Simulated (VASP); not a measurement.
Input of a VASP 6.6.1 run:

Contents of POSCAR:

```
Cu2O
1.0
    2.9737698800      0.0000000000      0.0000000000
    0.0000000000      2.9737698800      0.0000000000
    0.0000000000      0.0000000000      5.2941894400
Cu O
2 1
Direct
    0.0000000000      0.0000000000      0.7441835000
    0.0000000000      0.0000000000      0.2558165000
    0.0000000000      0.0000000000      0.0000000000
```

INCAR.step1

```
SYSTEM = Cu2O
ALGO = Normal ; EDIFF = 1E-5
ENCUT = 520 ; GGA = PE
ISIF = 2 ; ISMEAR = -1
LASPH = .TRUE. ; LCHARG = .FALSE.
LREAL = .FALSE. ; LWAVE = .TRUE.
NBANDS = 21 ; NELM = 100
PREC = Accurate ; SIGMA = 0.05
```

File INCAR.step2:

```
SYSTEM = Cu2O
ALGO = Normal ; EDIFF = 1E-6
ENCUT = 520 ; GGA = PE
HFSCREEN = 0.2079 ; ISIF = 2
ISMEAR = -1 ; ISTART = 1
LASPH = .TRUE. ; LCHARG = .FALSE.
LHFCALC = .TRUE. ; LREAL = .FALSE.
LWAVE = .FALSE. ; NBANDS = 21
NELM = 100 ; PREC = Accurate
PRECFOCK = Normal ; SIGMA = 0.05
```

KPOINTS

```
k-points
0
G
  5 5 3
  0 0 0
```

Potentials or basis: VASP PAW PBE potentials, release 64 (Cu, O).

The run is started by

```console
$ cat potpaw_PBE.64/Cu/POTCAR potpaw_PBE.64/O/POTCAR > POTCAR
$ cp INCAR.step1 INCAR
$ mpirun -np 1 vasp_std > vasp.out
$ cp INCAR.step2 INCAR
$ mpirun -np 1 vasp_std > vasp.out
```

(1) What does it give for the pressure?

(2) Predict the band gap on the k mesh.

(3) Estimate the largest force.

## Answers

(1) 77.6 GPa.

(2) none (metal or under the smearing width).

(3) 25.414 eV/Å.

Caveat: the k mesh is coarse (spacing up to 0.42 Å⁻¹), so the values aren't converged, least of all with exact exchange; the pressure on the cell as given is tens of GPa; the PAW data sets were made with another functional, which shifts forces and pressure a little; the run has no spin polarisation.

Cost: the HSE06 single point behind this (3 atoms in its input) needed 18 min of wall time on one MPI rank of AMD EPYC 7R13 (Zen 3). The host was shared with other jobs, which can slow a run.
